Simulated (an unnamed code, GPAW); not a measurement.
# CdO with PBE in single-zeta orbitals from a Python script

These are simulated results from GPAW 26.7.0, not measurements. The cell was built from a prototype and was relaxed with r2SCAN in plane waves (unnamed code). Not every such cell is a known phase. All runs are without spin polarisation.

It is hexagonal, P6_3mc (No. 186); a = 3.650 Å, c = 5.635 Å in the conventional setting, 16.25 Å³ an atom. Around Cd lie 4 O at 2.19–2.22 Å; around O lie 4 Cd at 2.19–2.22 Å.

The basis is minimal: single zeta, one radial function for each shell that the log's basis lists. It describes the filled bands fairly and the empty ones poorly.

run.py reads:

```python
import json
from ase import Atoms
from gpaw import GPAW, PW, FermiDirac

atoms = Atoms(['Cd', 'Cd', 'O', 'O'],
              cell=[[3.65006971, 0.0, 0.0], [-1.82503486, 3.1610531, 0.0], [0.0, 0.0, 5.63498581]],
              scaled_positions=[[0.333333333, 0.666666667, -0.009481115], [0.666666667, 0.333333333, 0.490518885], [0.333333333, 0.666666667, 0.384481115], [0.666666667, 0.333333333, 0.884481115]],
              pbc=True)
calc = GPAW(mode='lcao', basis='sz(dzp)', h=0.2, xc='PBE', kpts={'size': (6, 6, 4), 'gamma': True},
            occupations=FermiDirac(0.02), maxiter=100, legacy_gpaw=True, txt='gpaw.txt')
atoms.calc = calc
res = {'energy': atoms.get_potential_energy(force_consistent=True)}
res['electrons'] = calc.get_number_of_electrons()
res['k'] = calc.get_ibz_k_points().tolist()
res['levels'] = [calc.get_eigenvalues(kpt=i).tolist() for i in range(len(res['k']))]
points = [[0.0, 0.0, 0.0], [0.5, 0.0, 0.0], [0.333333, 0.333333, 0.0], [0.0, 0.0, 0.5], [0.5, 0.0, 0.5], [0.333333, 0.333333, 0.5]]
bands = calc.fixed_density(kpts=points, symmetry='off', txt='bands.txt')
res['points'] = [bands.get_eigenvalues(kpt=i).tolist() for i in range(len(points))]
json.dump(res, open('results.json', 'w'))
print('free energy (eV):', round(res['energy'], 5))
```

Command: `python run.py`.

The log gpaw.txt, trimmed of paths, versions and times, then the last line on the terminal. An iter line gives the energy in eV and the logarithms of the changes of orbitals (plane waves alone) and density (c: converged):

```
___ ___ ___ _ _ _
 |   |   |_  | | | |

 | | | | | . | | | |

 |__ |  _|___|_____|  26.7.0
 |___|_|

Input parameters:
  basis: sz(dzp)
  h: 0.2
  kpts: {gamma: True,
         size: (6, 6, 4)}
  maxiter: 100
  mode: lcao
  occupations: {fixmagmom: False,
                name: fermi-dirac,
                width: 0.02}
  xc: PBE

System changes: positions, numbers, cell, pbc, initial_charges, initial_magmoms

Initialize ...

species:
  Cd:
    name:    Cadmium
    Z:       48.0
    valence: 12
    core:    36
    charge:  0.0  # [|e|]
    compensation charges:
      type: gauss
      rc: 0.38  # [Å]
      lmax: 2
    cutoffs:
      filter: 2.12  # [Å]
      core: 2.62  # [Å]
    projectors
    | kind |    occ | energy [eV] | rcut [Å] |

    |------|--------|-------------|----------|

    |   5s |  2.000 |      -5.655 |    1.191 |

    |   5p |  0.000 |      -1.186 |    1.228 |

    |   4d | 10.000 |     -11.739 |    1.164 |

    |    s |        |      21.556 |    1.191 |

    |    p |        |      26.026 |    1.228 |

    |    d |        |      15.473 |    1.164 |

    LCAO basis set for Cd:
      Name: sz(dzp)
      Number of radial functions: 3
      Number of spherical harmonics: 9
        l=0, rc=8.5781 Bohr: 5s-sz confined orbital
        l=1, rc=12.6406 Bohr: 5p-sz confined orbital
        l=2, rc=4.9062 Bohr: 4d-sz confined orbital
      Number of RI-basis functions 0

  O:
    name:    Oxygen
    Z:       8.0
    valence: 6
    core:    2
    charge:  0.0  # [|e|]
    compensation charges:
      type: gauss
      rc: 0.21  # [Å]
      lmax: 2
    cutoffs:
      filter: 1.17  # [Å]
      core: 0.83  # [Å]
    projectors
    | kind |    occ | energy [eV] | rcut [Å] |

    |------|--------|-------------|----------|

    |   2s |  2.000 |     -23.961 |    0.688 |

    |   2p |  4.000 |      -9.029 |    0.598 |

    |    s |        |       3.251 |    0.688 |

    |    p |        |      18.182 |    0.598 |

    |    d |        |       0.000 |    0.619 |

    LCAO basis set for O:
      Name: sz(dzp)
      Number of radial functions: 2
      Number of spherical harmonics: 4
        l=0, rc=4.3438 Bohr: 2s-sz confined orbital
        l=1, rc=5.3906 Bohr: 2p-sz confined orbital
      Number of RI-basis functions 0

Reference energy: -308427.941275  # eV

Spin-paired calculation

Convergence criteria:
 Maximum [total energy] change in last 3 cyles: 0.0005 eV / valence electron
 Maximum integral of absolute [dens]ity change: 0.0001 electrons / valence electron
 Maximum integral of absolute [eigenst]ate change: 4e-08 eV^2 / valence electron
 Maximum number of scf [iter]ations: 100
 (Square brackets indicate name in SCF output, whereas a 'c' in
 the SCF output indicates the quantity has converged.)

Symmetries present (total): 1

  ( 1  0  0)
  ( 0  1  0)
  ( 0  0  1)

144 k-points: 6 x 6 x 4 Monkhorst-Pack grid + [1/12,1/12,1/8]
76 k-points in the irreducible part of the Brillouin zone
       k-points in crystal coordinates                weights
   0:     0.00000000    0.00000000    0.00000000          1/144
   1:     0.00000000    0.00000000    0.25000000          2/144
   2:     0.00000000    0.00000000    0.50000000          1/144
   3:     0.00000000    0.16666667   -0.25000000          2/144
   4:     0.00000000    0.16666667    0.00000000          2/144
   5:     0.00000000    0.16666667    0.25000000          2/144
   6:     0.00000000    0.16666667    0.50000000          2/144
   7:     0.00000000    0.33333333   -0.25000000          2/144
   8:     0.00000000    0.33333333    0.00000000          2/144
   9:     0.00000000    0.33333333    0.25000000          2/144
          ...
  75:     0.50000000    0.50000000    0.50000000          1/144

Wave functions: LCAO
  Diagonalizer: Serial LAPACK
  Atomic Correction: dense with blas
  Data-type: complex

Occupation numbers: Fermi-Dirac:
  width: 0.0200  # eV

Eigensolver
   LCAO using direct dense diagonalizer

Densities:
  Coarse grid: 16*16*28 grid
  Fine grid: 32*32*56 grid
  Total Charge: 0.000000

Density mixing:
  Method: separate
  Backend: msr1
  Linear mixing parameter: 0.05
  old densities: 10
  Width of damping distribution: 1.1
  Damping of long wavelength oscillations: 20

Hamiltonian:
  XC and Coulomb potentials evaluated on a 32*32*56 grid
  Using the PBE Exchange-Correlation functional
  Interpolation: tri-quintic (5. degree polynomial)
  Poisson solver: FastPoissonSolver using
    Stencil: 8*3+1=25 point O(h^6) finite-difference Laplacian
    FFT axes: [np.int64(0), np.int64(1), np.int64(2)]
    FST axes: []

XC parameters: PBE with 2 nearest neighbor stencil

Total number of cores used: 1

Number of atoms: 4
Number of atomic orbitals: 26
Number of bands in calculation: 26
Number of valence electrons: 36
Bands to converge: occupied
Positions:
   0 Cd    -0.000000    2.107369   -0.053426    ( 0.0000,  0.0000,  0.0000)
   1 Cd     1.825035    1.053684    2.764067    ( 0.0000,  0.0000,  0.0000)
   2 O     -0.000000    2.107369    2.166546    ( 0.0000,  0.0000,  0.0000)
   3 O      1.825035    1.053684    4.984039    ( 0.0000,  0.0000,  0.0000)

Unit cell:
           periodic     x           y           z      points  spacing
  1. axis:    yes    3.650070    0.000000    0.000000    16     0.1976
  2. axis:    yes   -1.825035    3.161053    0.000000    16     0.1976
  3. axis:    yes    0.000000    0.000000    5.634986    28     0.2012

  Lengths:   3.650070   3.650070   5.634986
  Angles:   90.000000  90.000000 120.000000

Effective grid spacing dv^(1/3) = 0.2085

iter:   1   -15.016612        c
iter:   2   -14.441900        c -1.06
iter:   3   -13.046904        c -1.12
iter:   4   -13.029204        c -1.74
iter:   5   -13.025490        c -1.91
iter:   6   -13.025276c       c -2.94
iter:   7   -13.025276c       c -4.06c

Converged after 7 iterations.

Energy contributions relative to reference atoms: (reference = -308427.941275)

Kinetic:        +88.761698
Potential:      -77.865146
External:        +0.000000
XC:             -25.148890
Entropy (-ST):   -0.000421
Local:           +1.227273
SIC:             +0.000000
--------------------------
Free energy:    -13.025486
Extrapolated:   -13.025276

Showing only first 2 kpts
 Kpt  Band  Eigenvalues  Occupancy
  0    16      4.28272    1.98844
  0    17      4.37346    1.29621
  0    18      4.39500    0.77084
  0    19      8.55784    0.00000

  1    16      4.27305    1.99285
  1    17      4.29413    1.97964
  1    18      5.35633    0.00000
  1    19      7.94954    0.00000

Fermi level: 4.38567

Gap: 0.022 eV
Transition (v -> c):
  (s=0, k=0, n=17, [0.00, 0.00, 0.00]) -> (s=0, k=0, n=18, [0.00, 0.00, 0.00])
No difference between direct/indirect transitions

free energy (eV): -13.02549
```

The gap in the log is over the mesh alone; results.json adds the listed points. PBE in single-zeta orbitals gives a level spacing of 0.02 eV, too small to call a gap. On the same cell, plane-wave PBE (unnamed code, 12×12×4 k points and the special points) gives no gap at the points read and r2SCAN a gap of 0.18 eV; on shared hosts these took about 11 and 22 core-seconds on the 4-atom cell. Semilocal gaps usually lie below measured ones.

The runs are scalar-relativistic, without spin-orbit coupling.
